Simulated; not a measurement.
# Electric field gradients in Ca2PF

Method: DFT PBE, scalar-relativistic, plane waves, PAW. Plane waves to 420 eV; Γ-centred k mesh 9×9×9; fixed occupations. No spin polarisation.

Equilibrium structure at this level:
```yaml
crystal:
  lattice:
    - [2.03905, 1.17725, 5.97539]
    - [-2.03905, 1.17725, 5.97539]
    - [0.00000, -2.35450, 5.97539]
  atoms:
    - { symbol: Ca, position: [0.25097, 0.25097, 0.25097] }
    - { symbol: Ca, position: [0.74903, 0.74903, 0.74903] }
    - { symbol: P, position: [0.00000, 0.00000, 0.00000] }
    - { symbol: F, position: [0.50000, 0.50000, 0.50000] }
```

This structure is a trial: an element of a database structure was replaced and the cell relaxed, so another structure or a mixture of phases may lie lower.

Question: Give V_zz (10²¹ V/m²) and the asymmetry η at each distinct site.

Answer:
```
       atom V_zz     η
Ca (atom 1)   2.78  0.00
 P (atom 3)   3.00  0.00
 F (atom 4)  -2.95  0.00
```

The run behind this (4 atoms in its input, 3 SCF iterations) took 7.6 s on one thread (processor not recorded). The program was a development build.
